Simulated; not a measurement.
# TiAs (F-43m): further runs

One crystal, TiAs, is run at these levels: r2SCAN+D4, r2SCAN+rVV10; tasks: relaxation of cell and atoms.

All numbers are computed with an electronic-structure code; they aren't measurements. Logs are shortened: lines on timing, memory, paths and dates and some standing lists are left out, and cuts for length are marked.

## 1. Starting point

It takes space group F-43m (No. 216, cubic). The conventional cell has a = 5.763 Å, b = 5.763 Å, c = 5.763 Å, α = 90.00°, β = 90.00°, γ = 90.00°. Ti (site symmetry -43m) is surrounded by 4 As at 2.50 Å. As (site symmetry -43m) is surrounded by 4 Ti at 2.50 Å.

The cell was built by a generator and needn't be a form met in nature.

## 2. Relaxation of cell and atoms, r2SCAN+D4

Input file input.yaml:

```yaml
crystal:
  lattice:
    - [0.0, 2.88157, 2.88157]
    - [2.88157, 0.0, 2.88157]
    - [2.88157, 2.88157, 0.0]
  atoms:
    - { symbol: Ti, position: [0.0, 0.0, 0.0] }
    - { symbol: As, position: [0.75, 0.75, 0.75] }
hamiltonian:
  xc: r2scan
  pseudopotentials: { kind: paw }
  dispersion: d4
kpoints:
  mp_grid: { grid: [8, 8, 8] }
scf:
  occupations: { method: fermi_dirac, width: 0.05 }
output:
  forces: true
  stress: true
  eigenvalues: true
  write_density: true
  write_potential: true
  elf: true
  volumetric_format: npy
relax:
  f_tol: 0.01
  max_steps: 40
  cell: { stress_tol: 0.05 }
```

Potentials or basis: built-in PAW.

Run with:

```console
> dft run input.yaml --threads 2 --pin off --max-ram 5632MiB --backend cpu --events-out ev --progress --plain --runs-dir out
```

Standard output:

```text
Warning: RAYON_NUM_THREADS=2 ignored (pool sized by the plan → 2); use --threads N
Engine: dft, aarch64-unknown-linux-gnu
Pseudopotentials: kind: paw
Pseudopotential: Ti, paw, valence charge 12, recommended cutoff 500 eV (meta_gga), Ti.paw
Pseudopotential: As, paw, valence charge 15, recommended cutoff 500 eV (meta_gga), As.paw
Functional definition: r2SCAN
  parameter k0 = 0.174
  parameter k1 = 0.065
  parameter a1 = 4.9479
  exchange = r2scan_x(k0 = k0, k1 = k1, a1 = a1)
  correlation = r2scan_c
Crystal: 2 atoms, lattice volume = 47.854 Å³
Basis set: ecut = 500 eV, 1243 PW (Γ), exchange–correlation on 120×120×120 points (64 copies of the dense FFT grid, shifted against one another)
Bands: 18, of which v1, the nominal top of the filled ones, is band 14 counted from 1 (13 counted from 0)
Symmetry: 24 space group operations
Space group: F-43m (ITA 216), of the structure as read, at distance tolerance 3.6e-5 Å
k-points: 29 of 512 (time reversal used)
Non-local potential: Ti, projectors of the file, l = 0: 3, l = 1: 2, l = 2: 3, l = 3: 1
Non-local potential: As, projectors of the file, l = 0: 2, l = 1: 2, l = 2: 3, l = 3: 1
PAW form: soft (Blöchl's): semilocal exchange-correlation on the pseudo side does not see the compensation charge
PAW frozen core: Ti, regenerated for the run's functional (the file was generated under x = pbe(κ = 0.804, μ = 0.2195149727645171), c = pbe(β = 0.06672455060314922))
PAW frozen core: As, regenerated for the run's functional (the file was generated under x = pbe(κ = 0.804, μ = 0.2195149727645171), c = pbe(β = 0.06672455060314922))
PAW one-centre angular grid: Ti, 590 points (default); XC on 160 Gauss nodes
PAW one-centre angular grid: As, 590 points (default); XC on 160 Gauss nodes
Initial density: superposition of atomic densities (neutral atoms: chi_scale 0, normalization atom), corrected by the library's trained network
Initial wavefunctions: pseudopotential atomic-orbital guess
Functional: x = r2scan, c = r2scan; τ floored in thin density (d = 2e-4 eV/Å³)
SCF iter   1: F=—  HF=-7370.120957 eV  |F-HF|=—  |Δ(HF+E_count)|=         —  Δρ=1.89e-2  dr2=2.55e-1  dr2_τ=2.02e-2  ethr=1.77e-3  ⟨swp⟩=5.5  Hψ=2274  notcnv=0
preconditioner: auto → Kerker (q_TF=auto, 2.480 Å⁻¹)  [metal: Δε(μ)=0.071 eV  Ē_g=6.401 eV  σ=0.050 eV  W_gap=0.33  n_scr=14 (ndim 8)  ℏωp=16.1 eV  f_vac=0.010  D(μ)=1.89/eV (n_scr^D=14)]
SCF iter   2: F=—  HF=-7370.103888 eV  |F-HF|=—  |Δ(HF+E_count)|=   1.71e-2  Δρ=5.64e-3  dr2=6.14e-3  dr2_τ=4.82e-3  ethr=9.44e-4  ⟨swp⟩=3.0  Hψ=1138  notcnv=0
SCF iter   3: F=—  HF=-7370.106606 eV  |F-HF|=—  |Δ(HF+E_count)|=   2.72e-3  Δρ=3.35e-3  dr2=2.63e-3  dr2_τ=2.68e-4  ethr=2.28e-5  ⟨swp⟩=2.3  Hψ=1025  notcnv=0
SCF iter   4: F=—  HF=-7370.108748 eV  |F-HF|=—  |Δ(HF+E_count)|=   2.14e-3  Δρ=5.75e-4  dr2=8.42e-5  dr2_τ=6.67e-6  ethr=9.75e-6  ⟨swp⟩=2.3  Hψ=924  notcnv=0
SCF iter   5: F=—  HF=-7370.108735 eV  |F-HF|=—  |Δ(HF+E_count)|=   1.22e-5  Δρ=1.98e-4  dr2=1.28e-5  dr2_τ=1.11e-6  ethr=3.12e-7  ⟨swp⟩=2.0  Hψ=875  notcnv=0
SCF iter   6: F=—  HF=-7370.108757 eV  |F-HF|=—  |Δ(HF+E_count)|=   2.12e-5  Δρ=8.00e-5  dr2=4.63e-6  dr2_τ=1.56e-7  ethr=4.75e-8  ⟨swp⟩=2.0  Hψ=647  notcnv=0
SCF iter   7: F=—  HF=-7370.108758 eV  |F-HF|=—  |Δ(HF+E_count)|=   1.64e-6  Δρ=1.99e-5  dr2=2.66e-7  dr2_τ=5.49e-9  ethr=1.72e-8  ⟨swp⟩=2.0  Hψ=633  notcnv=0
SCF iter   8: F=-7370.108758 eV  HF=-7370.108758 eV  |F-HF|=2.82e-9  |Δ(HF+E_count)|=   8.55e-8  Δρ=4.91e-6  dr2=1.59e-8  dr2_τ=4.33e-10  ethr=3.70e-10  ⟨swp⟩=8.9  Hψ=3177  notcnv=0
SCF 1 converged in 8 iterations: F = -7370.108758 eV  dr2 = 1.59e-8
relax step   1: F+E_penalty+E_count = -7370.10875839 eV  Δ(F+E_penalty+E_count) = +0.000e0 eV  max|allowed force component| = 1.602e-16 eV/Å  Δτ_max = 0.0000 Å  P = -1.804 GPa  Ω = 47.854 Å³  (8 SCF iters, dr2 threshold 1.00e-7 eV, accepted)
Crystal: 2 atoms, lattice volume = 46.640 Å³
Initial density: handed on by an earlier stage of this run
Initial wavefunctions: those handed on with the density
iter 1 solved again at ethr=2.53e-6 eV; its pass at ethr=3.10e-3 eV (dr2=6.82e-4 eV) is discarded
SCF iter   1: F=—  HF=-7370.104858 eV  |F-HF|=—  |Δ(HF+E_count)|=         —  Δρ=9.76e-4  dr2=6.61e-4  dr2_τ=5.66e-3  ethr=2.53e-6  ⟨swp⟩=2.0  Hψ=2830  notcnv=0
preconditioner: auto → Kerker (q_TF=auto, 2.491 Å⁻¹)  [metal: Δε(μ)=0.091 eV  Ē_g=6.257 eV  σ=0.050 eV  W_gap=0.40  n_scr=14 (ndim 8)  ℏωp=16.3 eV  f_vac=0.006  D(μ)=1.72/eV (n_scr^D=14)]
SCF iter   2: F=—  HF=-7370.115168 eV  |F-HF|=—  |Δ(HF+E_count)|=   1.03e-2  Δρ=6.31e-4  dr2=2.24e-4  dr2_τ=1.02e-5  ethr=2.45e-6  ⟨swp⟩=2.0  Hψ=1044  notcnv=0
SCF iter   3: F=—  HF=-7370.115184 eV  |F-HF|=—  |Δ(HF+E_count)|=   1.57e-5  Δρ=3.72e-4  dr2=1.01e-4  dr2_τ=1.51e-6  ethr=8.31e-7  ⟨swp⟩=1.0  Hψ=522  notcnv=0
SCF iter   4: F=—  HF=-7370.115196 eV  |F-HF|=—  |Δ(HF+E_count)|=   1.13e-5  Δρ=1.52e-4  dr2=1.09e-5  dr2_τ=6.48e-7  ethr=3.76e-7  ⟨swp⟩=2.8  Hψ=779  notcnv=0
SCF iter   5: F=—  HF=-7370.115193 eV  |F-HF|=—  |Δ(HF+E_count)|=   2.05e-6  Δρ=6.03e-5  dr2=1.80e-6  dr2_τ=8.58e-8  ethr=4.05e-8  ⟨swp⟩=2.0  Hψ=885  notcnv=0
SCF iter   6: F=-7370.115194 eV  HF=-7370.115194 eV  |F-HF|=2.74e-8  |Δ(HF+E_count)|=   9.89e-7  Δρ=1.59e-5  dr2=1.26e-7  dr2_τ=6.48e-9  ethr=7.41e-10  ⟨swp⟩=5.9  Hψ=3212  notcnv=0
SCF 2 converged in 6 iterations: F = -7370.115194 eV  dr2 = 1.26e-7
relax step   2: F+E_penalty+E_count = -7370.11519447 eV  Δ(F+E_penalty+E_count) = -6.436e-3 eV  max|allowed force component| = 6.534e-17 eV/Å  Δτ_max = 0.0000 Å  P = +0.241 GPa  Ω = 46.640 Å³  energy of the carried Pulay correction = +3.431e-4 eV  (6 SCF iters, dr2 threshold 2.00e-7 eV, accepted)
Crystal: 2 atoms, lattice volume = 46.780 Å³
iter 1 solved again at ethr=4.47e-8 eV; its pass at ethr=3.10e-3 eV (dr2=1.21e-5 eV) is discarded
SCF iter   1: F=—  HF=-7370.115121 eV  |F-HF|=—  |Δ(HF+E_count)|=         —  Δρ=1.19e-4  dr2=8.81e-6  dr2_τ=7.84e-5  ethr=4.47e-8  ⟨swp⟩=2.0  Hψ=2794  notcnv=0
preconditioner: auto → Kerker (q_TF=auto, 2.489 Å⁻¹)  [metal: Δε(μ)=0.091 eV  Ē_g=6.246 eV  σ=0.050 eV  W_gap=0.39  n_scr=14 (ndim 8)  ℏωp=16.3 eV  f_vac=0.008  D(μ)=1.74/eV (n_scr^D=14)]
SCF iter   2: F=—  HF=-7370.115255 eV  |F-HF|=—  |Δ(HF+E_count)|=   1.34e-4  Δρ=7.56e-5  dr2=2.89e-6  dr2_τ=1.42e-7  ethr=3.26e-8  ⟨swp⟩=2.0  Hψ=915  notcnv=0
SCF iter   3: F=—  HF=-7370.115255 eV  |F-HF|=—  |Δ(HF+E_count)|=   1.71e-7  Δρ=4.40e-5  dr2=1.27e-6  dr2_τ=2.31e-8  ethr=1.07e-8  ⟨swp⟩=1.0  Hψ=522  notcnv=0
SCF iter   4: F=-7370.115255 eV  HF=-7370.115255 eV  |F-HF|=1.09e-7  |Δ(HF+E_count)|=   1.50e-7  Δρ=1.71e-5  dr2=1.40e-7  dr2_τ=8.03e-9  ethr=5.36e-10  ⟨swp⟩=5.9  Hψ=3132  notcnv=0
SCF 3 converged in 4 iterations: F = -7370.115255 eV  dr2 = 1.40e-7
relax step   3: F+E_penalty+E_count = -7370.11525513 eV  Δ(F+E_penalty+E_count) = -6.066e-5 eV  max|allowed force component| = 1.075e-16 eV/Å  Δτ_max = 0.0000 Å  P = -0.009 GPa  Ω = 46.780 Å³  energy of the carried Pulay correction = +3.032e-4 eV  (4 SCF iters, dr2 threshold 1.45e-7 eV, accepted)
Initial wavefunctions: pseudopotential atomic-orbital guess (no wavefunctions were taken with the density)
iter 1 solved again at ethr=7.12e-8 eV; its pass at ethr=3.10e-3 eV (dr2=1.92e-5 eV) is discarded
SCF iter   1: F=—  HF=-7370.114955 eV  |F-HF|=—  |Δ(HF+E_count)|=         —  Δρ=3.78e-5  dr2=1.74e-7  dr2_τ=7.72e-7  ethr=7.12e-8  ⟨swp⟩=3.0  Hψ=3543  notcnv=0
SCF iter   2: F=—  HF=-7370.114955 eV  |F-HF|=—  |Δ(HF+E_count)|=   6.32e-8  Δρ=2.06e-5  dr2=9.41e-8  dr2_τ=3.84e-8  ethr=6.44e-10  ⟨swp⟩=2.0  Hψ=886  notcnv=0
SCF iter   3: F=—  HF=-7370.114955 eV  |F-HF|=—  |Δ(HF+E_count)|=   4.35e-8  Δρ=1.04e-5  dr2=2.53e-8  dr2_τ=7.64e-9  ethr=3.49e-10  ⟨swp⟩=1.6  Hψ=538  notcnv=0
SCF iter   4: F=—  HF=-7370.114955 eV  |F-HF|=—  |Δ(HF+E_count)|=   1.60e-8  Δρ=4.99e-6  dr2=6.94e-9  dr2_τ=1.56e-9  ethr=9.36e-11  ⟨swp⟩=2.3  Hψ=642  notcnv=0
SCF iter   5: F=—  HF=-7370.114955 eV  |F-HF|=—  |Δ(HF+E_count)|=   4.52e-9  Δρ=1.16e-6  dr2=5.82e-10  dr2_τ=9.18e-11  ethr=2.57e-11  ⟨swp⟩=2.5  Hψ=793  notcnv=0
SCF iter   6: F=—  HF=-7370.114955 eV  |F-HF|=—  |Δ(HF+E_count)|=  2.09e-10  Δρ=1.70e-7  dr2=2.13e-11  dr2_τ=9.68e-13  ethr=2.15e-12  ⟨swp⟩=2.0  Hψ=653  notcnv=0
SCF iter   7: F=-7370.114955 eV  HF=-7370.114955 eV  |F-HF|=2.73e-12  |Δ(HF+E_count)|=  9.09e-13  Δρ=3.59e-8  dr2=5.39e-13  dr2_τ=3.13e-14  ethr=1.00e-12  ⟨swp⟩=5.0  Hψ=1941  notcnv=0
SCF 4 converged in 7 iterations: F = -7370.114955 eV  dr2 = 5.39e-13
relax step   4: F+E_penalty+E_count = -7370.11495490 eV  Δ(F+E_penalty+E_count) = +3.002e-4 eV  max|allowed force component| = 8.045e-17 eV/Å  Δτ_max = 0.0000 Å  P = -0.012 GPa  Ω = 46.780 Å³  stress off target by 1.24e-2 GPa  SCF on the basis re-selected at this cell (its energy is not comparable with the rows above)  (7 SCF iters)
basis re-selected at this cell: Δ(F+E_penalty+E_count) = +3.002e-4 eV, ΔP = -0.003 GPa vs the last step (what re-selecting the basis moved, of the pressure what is left beyond the Pulay correction that the steps carried, after the strain that the cell walked since its last selection, with what the two solves' SCF thresholds leave and, on support functions, any second-order correction that the steps lacked; it is no measure of the basis error at this ecutwfc). This SCF's stress stands 1.24e-2 GPa from its target on what of the cell is left free (relax.cell.stress_tol is 5.00e-2 GPa) and its largest allowed force component is 8.04e-17 eV/Å (relax.f_tol is 1.00e-2 eV/Å): within both
SCF converged after 7 iterations
Free energy (F): -7370.114955 eV
Harris-Foulkes:  -7370.114955 eV  (|F-HF|=2.73e-12)
Internal energy: -7370.100498 eV  (E = F + TS)
E sigma→0 (E₀):  -7370.107727 eV
Entropy (-TS):   -0.014457 eV (-7.228 meV/atom)
Fermi energy:    9.157669 eV
--- Per-component energies (eV) ---
  E_band       = -484.607859
  E_kinetic    = 375.580875
  E_local      = -2999.270693  (includes V_loc(G=0)·N_el)
  E_nonlocal   = -662.096759
  E_hartree    = 1482.319608
  E_xc         = -167.254115
  E_vxc        = -217.127777  (∫ρ·V_xc dr)
  E_paw        = -2904.385376  (= ΣΔE_a)
  E_vpaw       = 40.196118  (= ΣTr[D̂ρ^β])
  E_aug_tail   = 0.000087  (compensation charges beyond the density's cutoff)
  E_vtau       = 13.471119  (kinetic-family band-sum trace: ∫τ·v_τ [+ j·A + Jᵃ·Aᵃ] dr)
  E_ewald      = -2493.021257
  E_disp       = -0.262004  (pairwise vdW)
  E_core_change = -1.710865  (= ΣΔE_core)
  E_smearing   = -0.014457  (= −TS)
  E_closure    = 0.000000  (closes the sum)
  Σ components = -7370.114955   (vs F -7370.114955, Δ=0.00e0)
--- Forces (eV/Å), atoms counted from 1 ---
  atom   1  Ti    -0.00000000     0.00000000     0.00000000
  atom   2  As     0.00000000    -0.00000000    -0.00000000
  max |Σ_I F_I| component: 1.54e-16 eV/Å
--- Stress (GPa, compression-positive) ---
       -0.012420      -0.000000      -0.000000
       -0.000000      -0.012420       0.000000
       -0.000000       0.000000      -0.012420
  P = ⅓ Tr σ = -0.0124 GPa (-0.124 kbar)
--- Band table (eV; the first three rows and the last of 29) ---
  k-point 0: bands = ["-50.9604", "-26.7367", "-26.7367", "-26.7367", "-26.6337", "-26.6337", "-26.0682", "-26.0682", "-26.0682", "-3.0724", "6.2678", "6.2678", "6.2678", "9.6726", "9.6726", "12.5157", "13.8691", "13.8691"]
  k-point 1: bands = ["-50.9601", "-26.7342", "-26.7342", "-26.7264", "-26.6338", "-26.6338", "-26.0835", "-26.0713", "-26.0713", "-2.9451", "5.9811", "6.3230", "6.3230", "9.6288", "9.6288", "12.4530", "13.6333", "13.6333"]
  k-point 2: bands = ["-50.9595", "-26.7280", "-26.7280", "-26.6992", "-26.6339", "-26.6339", "-26.1230", "-26.0791", "-26.0791", "-2.6157", "5.3795", "6.4451", "6.4451", "9.6007", "9.6007", "11.3492", "13.0593", "13.0593"]
  k-point 28: bands = ["-50.9580", "-26.7034", "-26.6982", "-26.6469", "-26.6362", "-26.6356", "-26.1835", "-26.1202", "-26.1168", "-1.7481", "5.3899", "5.8128", "6.8481", "8.4756", "9.4378", "10.2078", "10.5335", "11.4706"]
--- Relaxed structure (3 steps of the walk, 3 accepted, 1 SCFs on fresh bases) ---
  F+E_penalty+E_count = -7370.11495490 eV   max|allowed force component| = 8.045e-17 eV/Å   (the final SCF, on the basis selected at the relaxed cell)
  cell:  # Å, volume = 46.7799 Å³
    - [8.152595252632945e-34, 2.8598489659218362, 2.8598489659218362]
    - [2.8598489659218362, 2.9298389189149644e-33, 2.8598489659218362]
    - [2.8598489659218362, 2.8598489659218362, 2.6750703172701848e-33]
  atoms:
    - { symbol: Ti, position: [5.987403539899772e-34, -2.812687244325009e-34, -6.989945527976013e-34] }
    - { symbol: As, position: [0.75, 0.75, 0.75] }
```

Run time: 16 s. Hardware: 2 threads of Arm Neoverse V1, shared host; peak memory 0.47 GiB.

What came out:

- Free energy: -7370.1150 eV
- Relaxed volume: 23.39 Å³/atom
- Relaxed cell: a = 4.044 Å, b = 4.044 Å, c = 4.044 Å, α = 60.00°, β = 60.00°, γ = 60.00°
- Space group after relaxing (to 0.05 Å): F-43m (No. 216)
- Energy gained by relaxing: 3.1 meV/atom
- Ionic steps: 4
- Pressure after relaxing: 0.0 GPa
- Band gap on the k mesh: none (metal or under the smearing width)

The path:
```tsv
step	energy change (eV)	largest force (eV/Å)	volume (Å³)
1	0.0000	0.0000	47.85
2	-0.0064	0.0000	46.64
3	-0.0065	0.0000	46.78
4	-0.0062	0.0000	46.78
```

Final structure:
```
Ti As
1.0
     0.00000    2.85985    2.85985
     2.85985    0.00000    2.85985
     2.85985    2.85985    0.00000
Ti As
1 1
Direct
  0.00000 0.00000 0.00000
  0.75000 0.75000 0.75000
```

Levels at points of the mesh, in eV from the Fermi level:
```tsv
k point	band 11	band 12	band 13	band 14	band 15	band 16
(0.00, 0.00, 0.00)	-2.89	-2.89	-2.89	0.51	0.51	3.36
(0.00, 0.00, -0.50)	-4.53	-2.58	-2.58	0.70	0.70	0.70
(0.00, -0.50, -0.50)	-4.56	-2.17	-2.17	-0.65	1.03	1.05
```

Caveat: the plane-wave basis is chosen anew once the cell has moved, so the energies of steps on either side of that aren't comparable; pairwise dispersion overbinds metals, which lowers pressure and volume; the PAW data sets come from PBE, with cores solved anew for the run's functional, which leaves a small shift of forces and pressure.

## 3. Relaxation of cell and atoms, r2SCAN+rVV10

Edit input.yaml of step 2 so:

```diff
@@ -11,3 +11,3 @@
   pseudopotentials: { kind: paw }
-  dispersion: d4
+  dispersion: rvv10
 kpoints:
```

Potentials or basis: built-in PAW.

Run with:

```console
> dft run input.yaml --threads 2 --pin off --max-ram 5632MiB --backend cpu --events-out ev --progress --plain --runs-dir out
```

It took 23 s on 2 threads of Arm Neoverse V1, shared host; peak memory 0.58 GiB.

Results (log left out):

| Item | Value |
| --- | --- |
| Free energy | -7367.8333 eV |
| Relaxed volume | 23.39 Å³/atom |
| Relaxed cell | a = 4.045 Å, b = 4.045 Å, c = 4.045 Å, α = 60.00°, β = 60.00°, γ = 60.00° |
| Space group after relaxing (to 0.05 Å) | F-43m (No. 216) |
| Energy gained by relaxing | 3.1 meV/atom |
| Ionic steps | 4 |
| Pressure after relaxing | 0.0 GPa |
| Band gap on the k mesh | none (metal or under the smearing width) |

The path:
| step | energy change (eV) | largest force (eV/Å) | volume (Å³) |
| --- | --- | --- | --- |
| 1 | 0.0000 | 0.0000 | 47.85 |
| 2 | -0.0064 | 0.0000 | 46.65 |
| 3 | -0.0064 | 0.0000 | 46.79 |
| 4 | -0.0061 | 0.0000 | 46.79 |

Final structure:
```
CELL_PARAMETERS angstrom
0.00000 2.85996 2.85996
2.85996 0.00000 2.85996
2.85996 2.85996 0.00000
ATOMIC_POSITIONS crystal
Ti 0.00000 0.00000 0.00000
As 0.75000 0.75000 0.75000
```

Levels at points of the mesh, in eV from the Fermi level:
```
             k point  band 9  band 10  band 11  band 12  band 13  band 14  band 15  band 16  band 17  band 18
  (0.00, 0.00, 0.00)  -35.21   -12.23    -2.88    -2.88    -2.88     0.52     0.52     3.32     4.72     4.72
 (0.00, 0.00, -0.50)  -35.23   -11.23    -4.54    -2.57    -2.57     0.70     0.70     0.71     2.91     2.91
(0.00, -0.50, -0.50)  -35.26   -10.90    -4.57    -2.17    -2.17    -0.66     1.04     1.05     1.22     1.22
```

Caveat: the plane-wave basis is chosen anew once the cell has moved, so the energies of steps on either side of that aren't comparable; pairwise dispersion overbinds metals, which lowers pressure and volume; the PAW data sets come from PBE, with cores solved anew for the run's functional, which leaves a small shift of forces and pressure.
